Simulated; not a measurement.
This ZrTi2N3 structure is the end of a relaxation. The cell was found from a structure generator's guess, not taken from experiment.

The calculation used DFT PBE, scalar-relativistic, plane waves, PAW. Cutoff 420 eV, Γ-centred mesh, Gaussian smearing, no spin polarisation.

```yaml
crystal:
  lattice:
    - [3.02941, 0.00000, 0.00000]
    - [-1.51471, 2.62355, 0.00000]
    - [0.00000, 0.00000, 15.78614]
  atoms:
    - { symbol: Zr, position: [0.33333, 0.66667, 0.08943] }
    - { symbol: Zr, position: [0.66667, 0.33333, 0.91057] }
    - { symbol: Ti, position: [0.33333, 0.66667, 0.41958] }
    - { symbol: Ti, position: [0.33333, 0.66667, 0.74079] }
    - { symbol: Ti, position: [0.66667, 0.33333, 0.25921] }
    - { symbol: Ti, position: [0.66667, 0.33333, 0.58042] }
    - { symbol: N, position: [0.00000, 0.00000, 0.00000] }
    - { symbol: N, position: [0.00000, 0.00000, 0.33918] }
    - { symbol: N, position: [0.00000, 0.00000, 0.66082] }
    - { symbol: N, position: [0.00000, 0.00000, 0.17881] }
    - { symbol: N, position: [0.00000, 0.00000, 0.50000] }
    - { symbol: N, position: [0.00000, 0.00000, 0.82119] }
```

The zero of energy is the elements' standard structures at the same level (N₂ as a molecule); no fitted shifts are applied.

(1) What space group does it have?

(2) What is its formation energy per atom?

(3) Is it a metal?

## Answers

(1) P-3m1 (No. 164). Conventional cell: a = 3.029 Å, c = 15.786 Å. Around Zr lie 6 N at 2.25 Å, 6 Zr at 3.03 Å and 3 Ti at 3.20 Å; around Ti on its first site lie 6 N at 2.16 Å; Ti on its second site is surrounded by 6 N at 2.16 Å, 9 Ti at 3.03–3.08 Å and 3 Zr at 3.20 Å; N on a site of symmetry -3m is surrounded by 6 Zr at 2.25 Å; 3 more sites not described.

(2) −1.57 eV/atom. It lies below the elements, which doesn't yet make it stable against other compounds or structures.

(3) Yes, bands cross the Fermi level on the 12×12×4 mesh.

The last run used a 12×12×4 mesh (in the run's order of axes) for its 12-atom cell and Gaussian smearing of 0.10 eV. Symmetry constrained the relaxation, so the result can be a saddle point.

Wall times with 12 atoms in the input, where recorded: PBE single point, 9.2 s; PBE cell relaxation (2 runs), 44 to 72 s each. They ran on 4 threads of Intel Xeon at 2.7 GHz. Launch command: `dft run input.yaml --threads 4 --pin off --max-ram 8192MiB --backend cpu --events-out ev --progress --plain --runs-dir out`. Each time covers all that its run computed. The hosts were shared, so the times are rough. The program was a development build.
